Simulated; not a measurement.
BAs: relaxation step by step

The guess for BAs was made by a generator: GdRh type (Pm-3m) distorted into a subgroup (I-4, No. 82) (largest shift (Å) 0.33). The dimensions are guesses.

```xyz
8
Lattice="-3.1278 3.1278 3.2205 3.1278 -3.1278 3.2205 3.1278 3.1278 -3.2205" Properties=species:S:1:pos:R:3 pbc="T T T"
B     1.5803    1.7802    0.0818
B     4.4753    1.5803   -0.0818
B     1.5475    1.3476    3.3023
B    -1.3476    1.5475    3.1386
As    0.0000    0.0000    5.1671
As    0.0000    3.1278    1.6102
As    0.0000    0.0000    1.2738
As    3.1278    0.0000    1.6102
```

The calculation used DFT PBE, scalar-relativistic, plane waves, PAW. Cutoff 420 eV, Gaussian smearing, Γ-centred meshes. Cell and atoms relax first on a coarse mesh and then on a finer one. In between, the cell is made exact in the group found at 0.06 Å. In metals the finer mesh still leaves noise of several meV/atom or more. The steps can't lower the symmetry of their start. No spin polarisation.

Steps on the 4×4×4 mesh (8 atoms, 13 steps). The free energy counts from the last step; some steps are skipped; the plane-wave basis is renewed at times, which shifts energy and pressure.

```tsv
step	ΔF (meV/atom)	V (Å³/atom)	P (GPa)	largest force component (eV/Å)
1	944.0	15.75	-12.80	0.760
2	777.0	13.90	-7.30	0.802
4	595.9	12.21	7.05	0.693
5	497.6	12.87	3.69	0.686
6	393.4	13.41	2.65	0.883
8	154.9	14.26	-0.63	1.027
9	37.6	14.37	-2.55	0.617
10	9.5	13.70	2.24	0.111
12	-0.6	14.09	-0.08	0.016
13	0.0	14.09	-0.10	0.017
```

The relaxed structure, after a last relaxation on the converged mesh:

```cif
data_structure
_symmetry_space_group_name_H-M 'I4/mmm'
_symmetry_Int_Tables_number 139
_cell_length_a 6.0287
_cell_length_b 6.0287
_cell_length_c 6.2304
_cell_angle_alpha 90.000
_cell_angle_beta 90.000
_cell_angle_gamma 90.000
_cell_volume 226.45
loop_
_atom_site_label
_atom_site_type_symbol
_atom_site_symmetry_multiplicity
_atom_site_Wyckoff_symbol
_atom_site_fract_x
_atom_site_fract_y
_atom_site_fract_z
_atom_site_occupancy
B1 B 8 j 0.27792 0.50000 0.00000 1
As1 As 4 e 0.00000 0.00000 0.77643 1
As2 As 4 d 0.00000 0.50000 0.25000 1
```

The symmetry goes from I-4 (No. 82) to I4/mmm (No. 139). The volume per atom shrinks by 10.2 %, from 15.8 to 14.2 Å³. The shortest distance goes from 2.55 Å (As–As) to 1.89 Å (B–B). The energy falls by about 0.94 eV/atom (the start's value is from the coarse mesh). The end is written in a standard setting, so origin, axes and order of atoms can differ from the start's. Around B lie 2 B at 1.89 Å and 4 As at 2.18–2.29 Å; around As on a site of symmetry 4mm lie 4 B at 2.18 Å; As on a site of symmetry -4m2 has 4 B at 2.29 Å.

```json
{
 "Volume per atom": "14.15 Å³",
 "Density": "5.03 g/cm³",
 "Formation energy": "+0.75 eV/atom",
 "Gap on the 10×10×10 mesh of the 8-atom cell": "0 eV (a metal)"
}
```

The zero of energy is the elements' standard structures at the same level; no fitted shifts are applied.

The last run used Gaussian smearing of 0.10 eV. The reference form of As is held partly by dispersion forces, which this level lacks. A structure relaxed within its symmetry needn't be a true minimum. In all, the 3 runs took 4.7 min on 1 thread of AMD EPYC 7R43 64-Core Processor (Zen 3) (shared host).
